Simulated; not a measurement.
# Two states of FeO

```yaml
crystal:
  lattice:
    - [4.34185, 2.17093, 2.17093]
    - [2.17093, 4.34185, 2.17093]
    - [2.17093, 2.17093, 4.34185]
  atoms:
    - { symbol: Fe, position: [0.00000, 0.00000, 0.00000] }
    - { symbol: Fe, position: [0.50000, 0.50000, 0.50000] }
    - { symbol: O, position: [0.25000, 0.25000, 0.25000] }
    - { symbol: O, position: [0.75000, 0.75000, 0.75000] }
```

The numbers come from plane-wave PAW DFT: LDA, with U_eff = 4.8 eV on Fe d (all-electron-ortho-atomic projectors), 420 eV, 7×7×7 Γ-centred k points, fermi-dirac occupations (width 0.1 eV). Nothing was relaxed.

State A: Fe1 up, Fe2 down (collinear spin). State B: Fe1 up, Fe2 up (collinear spin).

Problem. Which state is lower, and how do they differ?

Solution. State A is lower by 21.6 meV an atom at zero smearing.

```tsv
state	free energy (meV/atom)	largest moment in a small sphere (μB)	net moment (μB/cell)	gap on mesh (eV)	pressure (GPa)	largest force (eV/Å)
A	0.0	3.43	0.00	2.03	-7.9	0.00
B	21.6	3.48	8.00	1.00	-6.2	0.36
```

Origin: a known structure type with other elements, at an estimated volume, so it need not be a known compound. Caveats: gaps of Fe, Co and Ni magnets come out low on these datasets; the state breaks the symmetry of the cell; an odd or shifted mesh can miss the band edges, so this level's true gap may be smaller.

Of two timed runs behind this (inputs of 4 atoms), the shorter took 22 s of wall time and the longer 44 s, on one thread (processor not recorded). The program was a development build.
